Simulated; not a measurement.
A free-standing chair-type functionalised monolayer of SiSiHCl was relaxed with 5 functionals, cell and atoms free, the symmetry of the start kept (meshes: PBE 12×12×1, r2SCAN 12×12×1, PBEsol 12×12×1, LDA 12×12×1, HSE06 6×6×1). Computed, not measured; no magnetism was allowed, and whether the structure is a known phase isn't checked.

The PBE result:
```
CELL_PARAMETERS angstrom
3.91503 0.00000 0.00000
-1.95751 3.39052 0.00000
0.00000 0.00000 32.09920
ATOMIC_POSITIONS crystal
Si 0.33333 0.66667 0.32236
Si 0.66667 0.33333 0.29988
H 0.33333 0.66667 0.36926
Cl 0.66667 0.33333 0.23521
```
Periodic in the plane only; c spans the vacuum.

In-plane lattice: a = 3.915 Å, b = 3.915 Å, γ = 120.0°; thickness between the outer nuclei 4.30 Å. Around Si lie 1 H at 1.51 Å and 3 Si at 2.37 Å; around Si lie 1 Cl at 2.08 Å and 3 Si at 2.37 Å; around H lie 1 Si at 1.51 Å; around Cl lie 1 Si at 2.08 Å.

Problem. What lattice does r2SCAN give?

Solution. a = 3.882 Å; the area differs by -1.7 % from PBE's. Si is surrounded by 1 H at 1.50 Å and 3 Si at 2.36 Å; Si is surrounded by 1 Cl at 2.06 Å and 3 Si at 2.36 Å; H is surrounded by 1 Si at 1.50 Å (further sites aren't listed).

Problem. What lattice does HSE06 give?

Solution. a = 3.891 Å; the area differs by -1.2 % from PBE's. Si has 1 H at 1.50 Å and 3 Si at 2.36 Å; Si has 1 Cl at 2.06 Å and 3 Si at 2.36 Å; H has 1 Si at 1.50 Å (further sites aren't listed).

Problem. Held at the r2SCAN cell, what mean stress do LDA and PBE find, and does its sign point to their own minimum?

Solution. Yes. LDA -0.94 N/m, and its relaxed area is -2.1 % from r2SCAN's; PBE +0.67 N/m, and its relaxed area is +1.7 % from r2SCAN's. Compression counts positive, so a positive stress asks for a larger cell.

Wall time of the runs with 4 atoms in the input: LDA single point, 4.7 s; PBE band structure, 6.1 s; PBEsol relaxation, 14 s; LDA relaxation, 16 s; PBE relaxation, 18 s; r2SCAN relaxation, 37 s; HSE06 relaxation, 2.9 min. They ran on 4 threads of Arm Neoverse V2. Launch command: `dft run input.yaml --threads 4 --pin off --max-ram 5529MiB --backend cpu --events-out ev --progress --plain --runs-dir out`. This isn't a like-for-like benchmark. The hosts were shared, so the times are rough. The program was a development build.
